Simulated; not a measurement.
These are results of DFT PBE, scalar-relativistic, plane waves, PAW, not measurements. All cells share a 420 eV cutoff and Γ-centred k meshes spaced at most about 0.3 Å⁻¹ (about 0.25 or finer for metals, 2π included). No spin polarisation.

Each guess is relaxed in cell and atoms at zero pressure, on a coarse mesh first where it starts far from rest and then on a converged one. The steps can't lower the symmetry of the start, but it can rise. Energies are static (0 K, no zero-point motion).

Two unrelaxed guesses for La2HfO2:

A.

```xyz
5
Lattice="5.0178 0.0000 0.0000 -2.5089 4.3455 0.0000 0.0000 0.0000 4.5879" Properties=species:S:1:pos:R:3 pbc="T T T"
La    0.0000    2.8970    1.2642
La    2.5089    1.4485    3.3237
Hf    0.0000    0.0000    0.0000
O     0.0000    0.0000    1.7355
O     0.0000    0.0000    2.8524
```

B.

```xyz
5
Lattice="2.0827 -7.0816 0.0000 2.0827 7.0816 0.0000 0.0000 0.0000 3.6457" Properties=species:S:1:pos:R:3 pbc="T T T"
La    2.0827    1.8891    0.0000
La    2.0827   -1.8891    0.0000
Hf    0.0000    0.0000    1.8229
O     2.0827    4.2011    1.8229
O     2.0827   -4.2011    1.8229
```

Question: Which guess leads to the lower structure, and by how much?

Answer: B ends lower, by 49 meV/atom. A: P-3m1 at 20.0 Å³/atom → P-3m1 at 25.1 Å³/atom; B: Cmmm at 21.5 Å³/atom → Cmmm at 22.9 Å³/atom. Counting O atoms around Hf and La (those within 1.25 times the shortest such distance or 1.15 times the sum of covalent radii), the end of A has La 3, Hf 2 and the end of B has La 4, Hf 2. End of A. Conventional cell: a = 3.978 Å, c = 9.157 Å. La has 3 O at 2.39 Å and 3 Hf at 3.57 Å; Hf is surrounded by 2 O at 2.06 Å and 6 La at 3.57 Å; O has 1 Hf at 2.06 Å and 3 La at 2.39 Å. End of B. Conventional cell: a = 3.574 Å, b = 17.776 Å, c = 3.601 Å. La has 4 O at 2.54 Å and 4 Hf at 3.41 Å; Hf is surrounded by 2 O at 2.13 Å and 8 La at 3.41 Å; around O lie 1 Hf at 2.13 Å and 4 La at 2.54 Å.

Ends held by symmetry can be saddle points. These runs have no spin–orbit coupling, which can matter for Hf.
